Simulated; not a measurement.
**Polymorphs of TiAl4Ni3**

Method: DFT PBE, scalar-relativistic, plane waves, PAW. Settings: cutoff 420 eV, Γ-centred meshes spaced at most about 0.3 Å⁻¹, and about 0.25 Å⁻¹ or finer for metals (2π included), Gaussian smearing. Spin is collinear in cells that carry moments; the others ran without spin or lost their moments.

The zero of energy is the elements' standard structures at the same level; no fitted shifts are applied.

Temperature and zero-point effects are left out. The comparison covers the computed candidates alone. Another magnetic order may lie lower.

Invented guesses were relaxed alike, and ends that match in structure, energy and magnetic state were merged. ΔE counts from the first row. Coordination counts all near atoms (those within 1.25 times the shortest distance at each site; a plus sign parts nearer from farther groups; a slash parts the counts of unlike sites). The ends were matched against large subsets of the Crystallography Open Database and the Materials Project, so a missing match doesn't prove that a structure is unreported.

```
#                     reached from  type and space group  atoms  Å³/atom                     coordination  ΔE (meV/atom)  gap on mesh (eV)           moments  in databases                                                checks
1  Ti/Ni ordered on a cell of TiAl      P4/mmm (No. 123)      8     13.1  Ti 12+2, Al 4+9/8+6, Ni 8+5/8+6              0              0.00              none      no match  no imaginary mode at Γ (other wave vectors untested)
2  Ti/Ni ordered on a cell of AlNi      P4/mmm (No. 123)      8     13.2      Ti 12+2, Al 13, Ni 8+4/12+2             70              0.00              none      no match                                                     -
3  Ti/Ni ordered on a cell of AlNi      P4/mmm (No. 123)      8     13.2             Ti 14, Al 12, Ni 8+6             92              0.00              none      no match                                                     -
4  Ti/Ni ordered on a cell of TiAl       Im-3m (No. 229)      8     13.3           Ti 8+6, Al 8+6, Ni 8+6            166              0.00  parallel, 0.9 μB      no match                                                     -
```

The lowest: Space group P4/mmm (No. 123), tetragonal, a = 2.880 Å, c = 12.668 Å. Ti is surrounded by 8 Al at 2.83 Å and 4 Ti at 2.88 Å; Al on its first site has 4 Ni at 2.51 Å, 4 Ti at 2.83 Å and 5 Al at 2.88–2.91 Å; around Al on its second site lie 8 Ni at 2.50 Å and 6 Al at 2.88–2.91 Å; Ni on a site of symmetry 4mm is surrounded by 8 Al at 2.50–2.51 Å and 5 Ni at 2.88–2.90 Å; Ni on a site of symmetry 4/mmm has 8 Al at 2.50 Å and 6 Ni at 2.88–2.90 Å. Its energy over the elements is −0.59 eV/atom. Whether it is stable depends on the other phases of the system, which aren't compared here. An observed structure of this formula, if there is one, may be missing.

```xyz
8
Lattice="2.8799 0.0000 0.0000 0.0000 2.8799 0.0000 0.0000 0.0000 12.6676" Properties=species:S:1:pos:R:3 pbc="T T T"
Ti    1.4399    1.4399    0.0000
Al    0.0000    0.0000   10.6952
Al    0.0000    0.0000    1.9724
Al    0.0000    0.0000    4.8817
Al    0.0000    0.0000    7.7859
Ni    1.4399    1.4399    3.4326
Ni    1.4399    1.4399    6.3338
Ni    1.4399    1.4399    9.2349
```

The second: Space group P4/mmm (No. 123), tetragonal, a = 4.029 Å, c = 6.505 Å. Around Ti lie 8 Al at 2.68 Å, 4 Ni at 2.85 Å and 2 Ni at 3.25 Å; around Al lie 4 Ni at 2.50 Å, 2 Ni at 2.68 Å, 2 Ti at 2.68 Å and 5 Al at 2.85–2.97 Å; Ni on its first site has 8 Al at 2.50 Å, 4 Ni at 2.85 Å and 2 Ni at 3.25 Å; Ni on its second site has 8 Al at 2.50 Å, 4 Ni at 2.85 Å and 2 Ti at 3.25 Å; 1 more site not described. Counting all near atoms, the first has Ti 12+2, Al 4+9/8+6, Ni 8+5/8+6 and the second has Ti 12+2, Al 13, Ni 8+4/12+2. Shaken at random and relaxed again, row 1 came back. Cells without such a test can be saddle points.

```
CELL_PARAMETERS angstrom
4.02883 0.00000 0.00000
0.00000 4.02883 0.00000
0.00000 0.00000 6.50511
ATOMIC_POSITIONS crystal
Ti 0.50000 0.50000 0.50000
Al 0.50000 0.00000 0.77165
Al 0.00000 0.50000 0.77165
Al 0.50000 0.00000 0.22835
Al 0.00000 0.50000 0.22835
Ni 0.00000 0.00000 0.00000
Ni 0.50000 0.50000 0.00000
Ni 0.00000 0.00000 0.50000
```

Some types were kept out of the candidates beforehand, so the set may lack a known form.

The lowest structure is in effect an intergrowth: three Ni layers in a B2 NiAl-like slab alternate with a single Ti layer. Ti, with 8 Al at 2.83 Å and 4 Ti at 2.88 Å, has nearly the close-packed surroundings it has in L1₀ TiAl. The preference for this layering is probably largely a matter of size. Gathering Ti in one plane lets the adjacent Al layers move outward while every Ni keeps its short Al contacts of 2.50–2.51 Å. In the second structure Ti and Ni share a layer, so Ti–Al is squeezed to 2.68 Å and some Ni–Al contacts are stretched to the same length, which fits its cost of 70 meV/atom. The negative energy over the elements reflects strong bonding between Al sp and transition-metal d states, common to aluminides of this kind. The ordering suggests a tendency towards separate NiAl-like and TiAl-like regions. Without bond lengths for rows 3 and 4, the size argument can't be tested across the whole series.
